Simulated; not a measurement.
Y, bcc: geometry optimisation

Theory: DFT, PBE, plane waves (420 eV) with PAW, scalar-relativistic.

k-point mesh 11×11×11, Fermi-Dirac smearing 0.05 eV, starting moments 1.00 μB. Cell and atoms relax.

Starting structure:

```
CELL_PARAMETERS angstrom
-2.02086 2.02086 2.02086
2.02086 -2.02086 2.02086
2.02086 2.02086 -2.02086
ATOMIC_POSITIONS crystal
Y 0.00000 0.00000 0.00000
```

Q: The pressure at the start is 0.0 GPa. By how much does the volume change?

A: From 33.01 to 33.01 Å³ per atom, 0.0 %. The final cell has a = 4.042 Å.

Q: How much energy does the relaxation gain?

A: 0.0 meV per atom.

Path of the relaxation (the plane waves are chosen anew near the end, which can shift the energy a little):

| step | E − E(final) (meV/atom) | V (Å³/atom) | P (GPa) | max force (eV/Å) |
| --- | --- | --- | --- | --- |
| 0 | 0.00 | 33.012 | 0.02 | 0.000 |
| 1 | 0.00 | 33.012 | 0.02 | 0.000 |

Q: Which magnetic state does it end in?

A: non-magnetic.

Time and hardware: a run of the PBE relaxation behind this took 4 s on 2 threads of Arm Neoverse V1, with a peak memory of 0.29 GiB. The host was shared, and the program was a development build.
